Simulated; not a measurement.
**GdSn3: Sn on a Gd site + Gd on a Sn site**

Level of theory: PBE, collinear spin, scalar-relativistic; plane waves to 420 eV (PAW set soft_2), k-mesh 3×3×3.

The relaxed host crystal (no gap at this level of theory):

```cif
data_structure
_symmetry_space_group_name_H-M 'P 1'
_symmetry_Int_Tables_number 1
_cell_length_a 4.7334
_cell_length_b 4.7334
_cell_length_c 4.7334
_cell_angle_alpha 90.000
_cell_angle_beta 90.000
_cell_angle_gamma 90.000
_cell_volume 106.06
loop_
_atom_site_label
_atom_site_type_symbol
_atom_site_fract_x
_atom_site_fract_y
_atom_site_fract_z
_atom_site_occupancy
Gd1 Gd 0.00000 0.00000 0.00000 1
Sn1 Sn 0.00000 0.50000 0.50000 1
Sn2 Sn 0.50000 0.50000 0.00000 1
Sn3 Sn 0.50000 0.00000 0.50000 1
```

Supercell of 16 atoms, rows of the matrix [[-1,1,1],[1,-1,1],[1,1,-1]] times the cell vectors; Sn on a Gd site at (0.000, 0.000, 0.000); Gd on a Sn site at (1.000, -0.500, 0.500) in fractions of the cell above. Atoms are relaxed at the host's cell, from a start shaken by 0.03 Å near the defect.

```csv
charge,moment of the cell (μB),gap of the cell on the mesh (eV)
0,28.61,0.00
```

At charge 0 the unpaired electrons sit on atoms with moments (μB): 4 Gd of 6.96 to 7.15.

Formation energy of the neutral defect: 1.84 eV; no atoms are exchanged with the outside, so it hangs on no chemical potential.

Caveats: Gd without a U keeps its half-filled shell, but its 4f levels lie too near the Fermi level; open f or d shells may hold a state above the lowest; small supercell, so energies and levels can be off by tenths of an eV; one random start near the defect, so other minima are possible.

Wall-clock times, where recorded: PBE single point (16 atoms), 7.2 s; PBE cell relaxation (4 atoms), 7.6 s; PBE relaxation (16 atoms), 2.3 min. They ran on 8 threads of Intel Xeon 6975P-C (Granite Rapids). Launch command: `dft run input.yaml --threads 8 --pin off --max-ram 14336MiB --backend cpu --events-out ev --progress --plain --runs-dir out`. This isn't a like-for-like benchmark. The machines were shared with other jobs. The program was a development build.
